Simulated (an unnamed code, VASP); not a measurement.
SbS4: VASP beside the unnamed code

Contents of INCAR:

```
PREC = Accurate ; ENCUT = 600
EDIFF = 1E-7 ; ISMEAR = 0
SIGMA = 0.1 ; LREAL = False
LASPH = True ; NELM = 60
ALGO = Normal ; ISIF = 3
LWAVE = False ; LCHARG = False
GGA = PE ; IBRION = 2
NSW = 90 ; EDIFFG = -0.04
```

KPOINTS

```
regular mesh
0
Gamma
  4 4 4
```

The input POSCAR:

```
SbS4
1.0
    5.1416883000      0.0000000000      0.0000000000
    0.0000000000      5.1416883000      0.0000000000
    0.0000000000      0.0000000000      5.1416883000
Sb S
1 4
Direct
    0.0000000000      0.0000000000      0.0000000000
    0.2500000000      0.2500000000      0.2500000000
    0.7500000000      0.7500000000      0.2500000000
    0.2500000000      0.7500000000      0.7500000000
    0.7500000000      0.2500000000      0.7500000000
```

Input for the unnamed code:

```yaml
crystal:
  lattice:
    - [5.1416883, 0.0, 0.0]
    - [0.0, 5.1416883, 0.0]
    - [0.0, 0.0, 5.1416883]
  atoms:
    - { symbol: Sb, position: [0.0, 0.0, 0.0] }
    - { symbol: S, position: [0.25, 0.25, 0.25] }
    - { symbol: S, position: [0.75, 0.75, 0.25] }
    - { symbol: S, position: [0.25, 0.75, 0.75] }
    - { symbol: S, position: [0.75, 0.25, 0.75] }
basis:
  ecutwfc: 420
kpoints:
  mp_grid: { grid: [4, 4, 4] }
hamiltonian:
  xc: pbe
scf:
  occupations: { method: gaussian, width: 0.1 }
  lower_state_search: "off"
output:
  forces: true
  stress: true
  eigenvalues: true
relax:
  adjacent_minimum: "off"
  f_tol: 0.04
  max_steps: 70
  cell: { stress_tol: 0.4 }
```

Change from the starting cell: species swapped into the SnI4 type (P-43m, No. 215).

Alike in both runs: task relaxation of cell and atoms; functional PBE; k mesh 4 × 4 × 4; occupations gaussian, width 0.1 eV; no spin polarisation.

```csv
,VASP,unnamed code
version,VASP 6.6.1,unnamed code
potentials or method,"VASP PAW PBE potentials, release 64 (Sb, S)","scalar-relativistic, plane waves, PAW"
plane-wave cutoff (eV),600,420
valence electrons in the cell,29,39
```

|  | VASP | unnamed code | unnamed code less VASP |
| --- | --- | --- | --- |
| gap on the k mesh at the Fermi level, each at its own relaxed structure (eV) | none | none | - |
| relaxed volume (Å³/atom) | 22.57 | 22.62 | +0.042 |
| relaxed cell length with the largest relative difference (Å) | 4.833 | 4.836 | +0.0030 |
| energy change over the relaxation (meV/atom) | -194 | -191 | +2.9 |

A gap of «none» marks a metal or a gap that the smearing closes. The two sets of potentials don't hold the same shells in valence.

Caveats: the volume moved by over 15 % (VASP). Spin-orbit coupling is left out, which matters for the levels of Sb.

Cost of the runs:

- unnamed code: 25 s of wall time on 1 thread of an Intel Xeon Platinum 8259CL (Skylake/Cascade Lake), started by `dft run input.yaml --threads 1 --pin off --max-ram 2048MiB --backend cpu --events-out ev --progress --plain --runs-dir out`.

Each time is that of a single run on a host shared with other jobs, which can slow it. The unnamed code's time covers its whole relaxation, of 8 steps. The unnamed code was a development build. These times show the scale of the cost.
